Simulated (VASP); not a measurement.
Runs of VASP 6.6.1 on NdS. The structure is trigonal, space group R-3m (No. 166). Conventional cell: a = 2.896 Å, b = 2.896 Å, c = 13.861 Å, α = 90.00°, β = 90.00°, γ = 120.00°. Around Nd (site symmetry -3m) lie 6 S at 2.85 Å and 6 Nd at 2.90 Å. S (site symmetry -3m) is surrounded by 6 Nd at 2.85 Å and 6 S at 2.90 Å. The cell comes from a database or a generator and needn't be the stable form of this composition.

```csv
level,spin,U,fixed moment (μB),gap on the mesh (eV),pressure (GPa),moment (μB)
PBE+U,off,Nd f U = 2 eV,-,none,(a),-
PBE+U,"collinear, ferromagnetic start",Nd f U = 2 eV,-,none,30.5,3.62
PBE,"collinear, ferromagnetic start",-,-,none,23.4,3.44
PBE+U,"collinear, ferromagnetic start",Nd f U = 2 eV,1,-,29.0,1.00
PBE+U,"collinear, random start",Nd f U = 2 eV,-,none,30.5,3.62
```

Alike in all rows: task single point; potentials or basis VASP PAW PBE potentials, release 64 (Nd, S); cell as given; k mesh 8 × 8 × 8; cutoff (eV) 520; smearing gaussian 0.05 eV.

Q: Estimate the missing entries.

A: (a) 21.5.

Caveats: the magnetic or orbital state may not be the lowest (some runs); spin-orbit coupling is left out, which moves the levels of the heavy elements (some runs); the pressure on the cell as given is tens of GPa (some runs); U without spin polarisation on a metal has little footing (some runs); so large a pressure means that the cell lies far from this level's equilibrium, or that cutoff or potentials fall short (some runs); without U or exact exchange the f levels are misplaced, which can close gaps and shift moments and volumes (some runs); the moment is held away from its start (some runs).

A k mesh can miss the band edges, and the runs leave out spin-orbit coupling on Nd.

A gap of «none» marks a metal or a gap under the smearing width.

Wall times with 2 atoms in the input: PBE single point, 3.4 min; PBE+U single point (4 runs), 2.1 to 5.5 min each. They ran on one MPI rank of AMD EPYC 9R45 (Zen 5). Launch command: `mpirun -np 1 vasp_std > vasp.out`. The times give a sense of scale, and aren't a controlled comparison. The hosts were shared with other jobs.
